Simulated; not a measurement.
Input

```yaml
crystal:
  lattice:
    - [3.7139370528, 0.0, 0.0]
    - [-1.8569685264, 3.2163638358, 0.0]
    - [0.0, 0.0, 5.9199622476]
  atoms:
    - { symbol: Er, position: [0.3333333333, 0.6666666667, 0.25], spin: 2.326 }
    - { symbol: Er, position: [0.6666666667, 0.3333333333, 0.75], spin: 2.326 }
hamiltonian:
  xc: revpbe
  pseudopotentials:
    kind: paw
    paw:
      Er: "pseudopotentials/Er.paw"
basis:
  ecutwfc: 420
  fft_grid_basis: typed
kpoints:
  mp_grid: { grid: [13, 13, 7], shift: [0, 0, 0] }
magnetization:
  spin_polarized: true
scf:
  occupations: { method: fermi_dirac, width: 0.05 }
output:
  stress: true
```

Output

```
Warning: where this run starts from atoms, the 4f shell of Er (site 0, from 0) starts with a moment of 2.52 μB, by Hund's first rule and in the place of the 2.33 μB that the deck gives it, the electrons of either spin spread evenly over its orbitals. The first iterations hold it so, then one of them chooses the order of the orbitals in the run's own bands; that SCF has its whole band count from the start. From atoms the spins of two such shells start parallel, and a state with them opposed can lie lower; the other sense is tried behind the close alone, where the run goes by scf.lower_state_search: standard or full and nothing bars that. To start from spheres of the given moment, with no order chosen, type scf.initial_density.shell_occupations: []
Warning: where this run starts from atoms, the 4f shell of Er (site 1, from 0) starts with a moment of 2.52 μB, by Hund's first rule and in the place of the 2.33 μB that the deck gives it, the electrons of either spin spread evenly over its orbitals. The first iterations hold it so, then one of them chooses the order of the orbitals in the run's own bands; that SCF has its whole band count from the start. From atoms the spins of two such shells start parallel, and a state with them opposed can lie lower; the other sense is tried behind the close alone, where the run goes by scf.lower_state_search: standard or full and nothing bars that. To start from spheres of the given moment, with no order chosen, type scf.initial_density.shell_occupations: []
Engine: dft, x86_64-unknown-linux-gnu
Pseudopotentials: kind: paw
Pseudopotential: Er, paw, valence charge 22, recommended cutoff 420 eV (normal) 
Functional definition: revPBE
  parameter kappa = 1.245
  parameter beta = 0.06672455060314922
  exchange = pbe_x(kappa = kappa, mu = beta*pi^2/3)
  correlation = pbe_c(beta = beta)
Crystal: 2 atoms, lattice volume = 70.716 Å³
Basis set: ecut = 420 eV, 1387 PW (Γ)
Bands: 30, of which v1, the nominal top of the filled ones, is band 22 counted from 1 (21 counted from 0)
Symmetry: 24 space group operations
Space group: P63/mmc (ITA 194), of the structure as read, at distance tolerance 4.1e-5 Å
Magnetic group: BNS 194.263 (UNI 1493), of the structure as read, at distance tolerance 4.1e-5 Å
k-points: 84 of 1183
Non-local potential: Er, projectors of the file, l = 0: 3, l = 1: 2, l = 2: 2, l = 3: 3
PAW form: soft (Blöchl's): semilocal exchange-correlation on the pseudo side does not see the compensation charge
PAW frozen core: Er, regenerated for the run's functional, and the local potential with it (the file was generated under x = pbe(κ = 0.804, μ = 0.2195149727645171), c = pbe(β = 0.06672455060314922))
PAW one-centre angular grid: Er, 590 points (default); XC on 64 Gauss nodes
Initial density: superposition of atomic densities (chi_scale 0.1, normalization cell)
Initial wavefunctions: pseudopotential atomic-orbital guess
Functional: x = revpbe(κ = 1.245, μ = 0.2195149727645171), c = pbe(β = 0.06672455060314922)
iter 1 solved again at ethr=1.44e-4 eV; its pass at ethr=3.10e-3 eV (dr2=6.36e-2 eV) is discarded
SCF iter   1: F=—  HF=-24190.104380 eV  |F-HF|=—  |Δ(HF+E_count)|=         —  Δρ=8.14e-3 (↑8.13e-3 ↓8.14e-3)  dr2=1.67e-1  dr2_m=4.11e-3  M=4.830 μB ∫|m|=4.967 μB  β_m=0.30  ethr=1.44e-4  ⟨swp⟩=2.2  Hψ=29207  notcnv=0
spin=Collinear: Kerker preconditioning applied to the charge; magnetization (m = ρ↑ − ρ↓) channel mixes plain (no charge-response kernel on spin).
SCF iter   2: F=—  HF=-24190.204626 eV  |F-HF|=—  |Δ(HF+E_count)|=   1.00e-1  Δρ=5.31e-3 (↑5.31e-3 ↓4.21e-3)  dr2=6.66e-2  dr2_m=2.94e-3  M=4.770 μB ∫|m|=4.963 μB  β_m=0.48  ethr=1.44e-4  ⟨swp⟩=2.7  Hψ=8821  notcnv=0
SCF iter   3: F=—  HF=-24190.153423 eV  |F-HF|=—  |Δ(HF+E_count)|=   5.12e-2  Δρ=3.56e-3 (↑3.56e-3 ↓2.56e-3)  dr2=2.88e-2  dr2_m=1.59e-3  M=4.654 μB ∫|m|=4.990 μB  β_m=0.46  ethr=1.44e-4  ⟨swp⟩=2.4  Hψ=10034  notcnv=0  defer=50
...
SCF iter  28: F=—  HF=-24191.138343 eV  |F-HF|=—  |Δ(HF+E_count)|=   5.05e-7  Δρ=1.33e-5 (↑1.51e-6 ↓1.33e-5)  dr2=8.14e-8  dr2_m=2.94e-8  M=4.444 μB ∫|m|=5.307 μB  β_m=0.79  ethr=6.37e-11  ⟨swp⟩=3.5  Hψ=45167  notcnv=0  defer=92
SCF iter  29: F=—  HF=-24191.138343 eV  |F-HF|=—  |Δ(HF+E_count)|=   1.72e-7  Δρ=7.52e-6 (↑2.41e-6 ↓7.52e-6)  dr2=2.06e-8  dr2_m=1.33e-8  M=4.445 μB ∫|m|=5.307 μB  β_m=0.90  ethr=6.37e-11  ⟨swp⟩=3.3  Hψ=41786  notcnv=0  defer=92
SCF iter  30: F=—  HF=-24191.138343 eV  |F-HF|=—  |Δ(HF+E_count)|=   1.16e-7  Δρ=7.65e-6 (↑2.65e-6 ↓7.65e-6)  dr2=6.54e-8  dr2_m=4.32e-9  M=4.445 μB ∫|m|=5.307 μB  β_m=0.70  ethr=4.69e-11  ⟨swp⟩=2.8  Hψ=38805  notcnv=0  defer=92
SCF iter  31: F=—  HF=-24191.138343 eV  |F-HF|=—  |Δ(HF+E_count)|=   7.41e-9  Δρ=1.28e-6 (↑1.08e-6 ↓1.28e-6)  dr2=2.83e-9  dr2_m=3.08e-10  M=4.445 μB ∫|m|=5.307 μB  β_m=0.85  ethr=4.69e-11  ⟨swp⟩=3.3  Hψ=43746  notcnv=0  defer=92
SCF iter  32: F=-24191.138343 eV  HF=-24191.138343 eV  |F-HF|=6.54e-9  |Δ(HF+E_count)|=   3.43e-9  Δρ=3.18e-6 (↑3.20e-7 ↓3.18e-6)  dr2=6.19e-9  dr2_m=1.59e-9  M=4.445 μB ∫|m|=5.307 μB  ethr=6.44e-12  ⟨swp⟩=3.5  Hψ=74990  notcnv=0
SCF 2 converged in 32 iterations: F = -24191.138343 eV  dr2 = 6.19e-9
the search or the solves at the SCF's close seem to have found levels that the self-consistency loop had missed (the run counts 1). By its estimate they hold under 1e-12 electrons; where the run keeps them, the occupations were computed again with them
SCF converged after 32 iterations
Magnetization: 4.4448 μB (24.2224 up, 19.7776 down)
Absolute magnetization: 5.2906 μB (∫|ρ↑−ρ↓|, with the PAW one-centre terms)
Spin contamination: 0.4863 ħ² per cell (⟨S²⟩ above its minimum at these occupations)
Per-site moments (μB) at R_I (Å): [(2.344972607695634, 1.5077010090229017), (2.3449726076956328, 1.5077010090229017)]
Free energy (F): -24191.138343 eV
Harris-Foulkes:  -24191.138343 eV  (|F-HF|=6.54e-9)
Internal energy: -24191.029356 eV  (E = F + TS)
E sigma→0 (E₀):  -24191.083849 eV
Entropy (-TS):   -0.108987 eV (-54.493 meV/atom)
Fermi energy:    10.953477 eV
--- Per-component energies (eV) ---
  E_band       = -45.010464
  E_kinetic    = 748.415393
  E_local      = -9565.093751  (includes V_loc(G=0)·N_el)
  E_nonlocal   = 1352.381577
  E_hartree    = 4073.946311
  E_xc         = -388.008996
  E_vxc        = -451.905374  (∫ρ·V_xc dr)
  E_paw        = -14280.246917  (= ΣΔE_a)
  E_vpaw       = -276.691118  (= ΣTr[D̂ρ^β])
  E_aug_tail   = 0.000002  (compensation charges beyond the density's cutoff)
  E_ewald      = -6132.214048
  E_core_change = -0.208927  (= ΣΔE_core)
  E_smearing   = -0.108987  (= −TS)
  E_closure    = -0.000000  (closes the sum)
  Σ components = -24191.138343   (vs F -24191.138343, Δ=0.00e0)
--- Stress (GPa, compression-positive) ---
        0.049685       0.001573       0.046036
        0.001573       0.047869       0.026579
        0.046079       0.026604       0.641817
  P = ⅓ Tr σ = 0.2465 GPa (2.465 kbar)
--- Band table (eV; the first three rows and the last of 644) ---
  k-point 0 ↑: bands = ["-38.7335", "-38.7072", "-12.9883", "-12.6932", "-12.6844", "-12.6370", "-12.6316", "-12.5532", "6.0692", "7.8888", "7.9012", "7.9849", "7.9860", "8.0908", "8.1468", "8.7015", "8.7084", "8.8153", "8.8245", "8.8338", "8.8508", "8.8700", "8.8817", "9.3058", "11.7005", "13.3808", "13.3918", "13.6235", "14.0028", "14.0172"]
  k-point 1 ↑: bands = ["-38.7322", "-38.7085", "-12.9686", "-12.6902", "-12.6812", "-12.6432", "-12.6347", "-12.5720", "6.1962", "7.8881", "7.9022", "7.9831", "7.9868", "8.0936", "8.1437", "8.6972", "8.7116", "8.8139", "8.8277", "8.8346", "8.8482", "8.8717", "8.8837", "9.1023", "11.7336", "13.3165", "13.3274", "13.4909", "13.8927", "13.9064"]
  k-point 2 ↑: bands = ["-38.7286", "-38.7122", "-12.9128", "-12.6817", "-12.6722", "-12.6712", "-12.6433", "-12.6132", "6.5646", "7.8870", "7.9041", "7.9807", "7.9871", "8.1013", "8.1354", "8.5514", "8.6943", "8.7162", "8.8123", "8.8327", "8.8370", "8.8439", "8.8747", "8.8870", "11.8970", "13.1378", "13.2406", "13.2514", "13.6498", "13.6622"]
  k-point 321 ↓: bands = ["-37.6402", "-37.6381", "-12.3026", "-12.2731", "-12.0336", "-12.0067", "-11.9757", "-11.9432", "9.4118", "9.6237", "9.8636", "9.8726", "9.8995", "9.9305", "9.9910", "10.0249", "10.0396", "10.0509", "10.9166", "10.9414", "11.0367", "11.1192", "11.1345", "11.1384", "11.4034", "11.4228", "12.3990", "12.5395", "14.2015", "14.8689"]
```

Open f shells have many self-consistent states, so the state found may not be the lowest.

Timing: the revPBE equation of state behind this (2 atoms in its input) took 1.9 min of wall time on 4 threads (processor not recorded). The program was a development build.
